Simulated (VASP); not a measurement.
Input of a VASP 6.6.1 run:

Contents of INCAR:

```
ALGO = Fast ; EDIFF = 1E-7
ENCUT = 520 ; ISIF = 2
ISMEAR = 0 ; LASPH = True
LCHARG = True ; LELF = True
LREAL = False ; LVHAR = True
LWAVE = False ; NBANDS = 26
NELM = 100 ; PREC = Accurate
SIGMA = 0.02
```

Contents of KPOINTS:

```
k-points
0
Gamma
  8 6 8
```

Contents of POSCAR:

```
GaP
1.0
    3.7788344675      0.0000000000      0.0000000000
    0.0000000000      5.3440789539      0.0000000000
    0.0000000000      0.0000000000      3.8318185947
Ga P
2 2
Direct
    0.0000000000      0.0010787581      0.0000000000
    0.5000000000      0.5010787581      0.5000000000
    0.0000000000      0.2489212419      0.5000000000
    0.5000000000      0.7489212419      0.0000000000
```

Potentials or basis: VASP PAW LDA potentials, release 64 (Ga_d, P).

Launch:

```bash
$ cat potpaw_LDA.64/Ga_d/POTCAR potpaw_LDA.64/P/POTCAR > POTCAR
$ mpirun -np 1 vasp_std > vasp.out
```

**Question.** Estimate the band gap on the k mesh.

**Answer.** 1.26 eV.

**Question.** Estimate the pressure.

**Answer.** 1.3 GPa.

**Question.** Predict the largest force.

**Answer.** 0.004 eV/Å.

Forces on the atoms (eV/Å):
```
Ga   0.000 -0.004  0.000
Ga   0.000 -0.004  0.000
P    0.000  0.004  0.000
P    0.000  0.004  0.000
```

A k mesh can miss the band edges. A hybrid or GW would open this gap; LDA tends to underestimate it.

Timing: the LDA single point behind this (4 atoms in its input) took 80 s on one MPI rank of Intel Xeon 6975P-C (Granite Rapids). The host was shared with other jobs.
